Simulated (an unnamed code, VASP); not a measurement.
**One calculation of SiS2, two programs**

```
CELL_PARAMETERS angstrom
3.30100 0.00000 0.00000
-1.65050 2.85875 0.00000
0.00000 0.00000 7.01220
ATOMIC_POSITIONS crystal
Si 0.00000 0.00000 0.00000
S 0.33333 0.66667 0.18876
S 0.66667 0.33333 0.81124
```

Alike in both runs: task electric field gradients; functional PBE; k mesh 15 × 15 × 8; occupations fermi-dirac, width 0.03 eV; no spin polarisation.

|  | VASP | unnamed code |
| --- | --- | --- |
| version | VASP 6.6.1 | unnamed code |
| potentials or method | VASP PAW PBE potentials, release 64 (Si, S) | PAW with the unnamed code's default frozen-core files, scalar-relativistic |
| plane-wave cutoff (eV) | 520 | 420 |
| valence electrons in the cell | 16 | 16 |

```tsv
	VASP	unnamed code	unnamed code less VASP
gap on the k mesh at the Fermi level (eV)	1.41	1.42	+0.002
pressure (GPa)	-0.2	0.0	+0.20
rms of the force components (eV/Å)	0.009	0.000	-0.0091
Vzz of the field gradient on the site that differs most (V/Å²)	-61.0	-62.9	-1.93
```

Atom by atom the forces differ by 0.009 eV/Å (rms over components). The functional is the same, so the differences come from potentials, cutoffs and numerics.

Caveats: an odd mesh through Γ misses points on the zone boundary, where band edges often lie; this functional lacks dispersion, which binds the layers, so the pressure and a relaxed spacing across them are unreliable. Expect the measured gap to be larger: semilocal functionals such as PBE lack the derivative discontinuity.
